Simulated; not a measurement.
**Structure optimisation: caesium, simple cubic**

These are results of an electronic-structure code, DFT, BLYP, plane waves (420 eV) with PAW, scalar-relativistic, not measurements. (PAW data from PBE, frozen cores regenerated.)

k-point mesh 7×7×7, Fermi-Dirac smearing 0.1 eV, no spin polarisation. Cell and atoms relax.

Starting structure:

```yaml
crystal:
  lattice:
    - [4.9225963477, 0.0, 0.0]
    - [0.0, 4.9225963477, 0.0]
    - [0.0, 0.0, 4.9225963477]
  atoms:
    - { symbol: Cs, position: [0.0, 0.0, 0.0] }
hamiltonian:
  xc: blyp
  pseudopotentials:
    kind: paw
    paw:
      Cs: "pseudopotentials/Cs.paw"
basis:
  ecutwfc: 420
  fft_grid_basis: typed
kpoints:
  mp_grid: { grid: [7, 7, 7], shift: [0, 0, 0] }
magnetization:
  spin_polarized: false
scf:
  occupations: { method: fermi_dirac, width: 0.1 }
relax:
  max_steps: 60
  f_tol: 0.01
  cell: {}
```

Task: What cell does the relaxation end in?

Result: Pm-3m with a = 5.276 Å; 146.88 Å³ per atom against 119.28 at the start (23.1 %).

Task: How much energy does the relaxation gain?

Result: 24.2 meV per atom.

The BLYP relaxation behind this took 4.7 s of wall time on 2 threads (processor not recorded). The program was a development build.
